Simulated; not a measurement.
Theory: DFT PBE, scalar-relativistic, plane waves, PAW. All cells share a 420 eV cutoff and Γ-centred k meshes spaced about 0.3 Å⁻¹ or finer (0.25 for metals, 2π included). No spin polarisation.

These are static total energies at zero pressure.

Compare these two cells of Sn4H, each relaxed at this level.

1.

```
Sn H
1.0
    -2.24403    2.24403    6.12379
     2.24403   -2.24403    6.12379
     2.24403    2.24403   -6.12379
Sn H
4 1
Direct
  0.75000 0.25000 0.50000
  0.25000 0.75000 0.50000
  0.50000 0.00000 0.50000
  0.00000 0.50000 0.50000
  0.00000 0.00000 0.00000
```

2.

```
Sn H
1.0
    -3.06821    3.06821    3.40462
     3.06821   -3.06821    3.40462
     3.06821    3.06821   -3.40462
Sn H
4 1
Direct
  0.22116 0.22116 0.00000
  0.77884 0.77884 0.00000
  0.75000 0.25000 0.50000
  0.25000 0.75000 0.50000
  0.50000 0.50000 0.00000
```

Question: Which form is favoured at zero pressure, and by what margin per atom?

Answer: Cell 2 is lower, by 24 meV/atom. Cell 1 has space group I4/mmm (No. 139), 24.7 Å³/atom and no gap on its mesh; cell 2 has space group I4/mmm (No. 139), 25.6 Å³/atom and no gap. Counting Sn atoms around H (those within 1.25 times the shortest such distance or 1.15 times the sum of covalent radii, 1.27 where that leaves under three), cell 1 has H 4 and cell 2 has H 2. The lower one is the more open, so pressure narrows the difference. Even the lower one lies +0.22 eV/atom against the reference forms of the elements (uncorrected), so neither is stable at this level. Both come from trial cells of a structure search, whose lowest cell (P-3m1, 31.8 Å³/atom) lies 127 meV/atom below the lower of the two.

For metals, differences of a few meV/atom aren't resolved. With hydrogen, zero-point motion can shift such differences by 10 meV/atom or more. Cells relaxed within their symmetry can be saddle points. Some candidate types were left out of the draw beforehand, so a known form may be missing.

Run times: 3 of the runs behind this (PBE cell relaxation; inputs of 5 to 10 atoms) needed 37 s to 6.5 min of wall time each, on one thread of Intel Xeon 6975P-C (Granite Rapids). Launch command: `dft run input.yaml --threads 1 --pin off --max-ram 2560MiB --backend cpu --events-out ev --progress --plain --runs-dir out`. The hosts were shared, and the program was a development build.
